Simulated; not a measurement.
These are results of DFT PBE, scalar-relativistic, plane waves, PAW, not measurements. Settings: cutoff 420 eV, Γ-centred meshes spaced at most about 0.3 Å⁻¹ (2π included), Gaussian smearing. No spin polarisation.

Temperature and zero-point effects are left out.

Two forms of ScGa2N3 were relaxed alike.

A.

Space group I4/mmm (No. 139). a = 3.127 Å, b = 3.127 Å, c = 12.798 Å, α = 90.00°, β = 90.00°, γ = 90.00°
```json
{"atom": "Sc", "site": "2a", "symmetry": "4/mmm", "x": "0.0000", "y": "0.0000", "z": "0.0000"}
{"atom": "Ga", "site": "4e", "symmetry": "4mm", "x": "0.5000", "y": "0.5000", "z": "0.1692"}
{"atom": "N", "site": "4e", "symmetry": "4mm", "x": "0.5000", "y": "0.5000", "z": "0.3278"}
{"atom": "N", "site": "2b", "symmetry": "4/mmm", "x": "0.5000", "y": "0.5000", "z": "0.0000"}
```

B.

Space group P-3m1 (No. 164). a = 3.098 Å, b = 3.098 Å, c = 7.453 Å, α = 90.00°, β = 90.00°, γ = 120.00°
```json
{"atom": "Sc", "site": "1a", "symmetry": "-3m.", "x": "0.0000", "y": "0.0000", "z": "0.0000"}
{"atom": "Ga", "site": "2d", "symmetry": "3m.", "x": "0.3333", "y": "0.6667", "z": "0.6650"}
{"atom": "N", "site": "2d", "symmetry": "3m.", "x": "0.6667", "y": "0.3333", "z": "0.8259"}
{"atom": "N", "site": "1b", "symmetry": "-3m.", "x": "0.0000", "y": "0.0000", "z": "0.5000"}
```

Problem. Which placement of the atoms is lower in energy, and by how much?

Solution. B is lower, by 9 meV/atom. The two share one framework of sites and differ in which element sits where. A has Sc and Ga ordered on rock salt sites, space group I4/mmm (No. 139), 10.4 Å³/atom and a gap of 0.97 eV on its mesh; B has Sc and Ga ordered on rock salt sites, space group P-3m1 (No. 164), 10.3 Å³/atom and a gap of 1.36 eV. Counting N atoms around Ga and Sc (those within 1.25 times the shortest such distance or 1.15 times the sum of covalent radii), A and B both have Sc 6, Ga 6. Both come from invented guesses. Shaken at random and relaxed again, B came back. The lowest form computed isn't among them: it has Sc and Ga ordered on zinc blende sites, space group I-4m2 (No. 119), 12.7 Å³/atom and lies 178 meV/atom below the best shown.

Kohn–Sham gaps at this level usually fall short of measured ones. Cells without such a test can be saddle points.
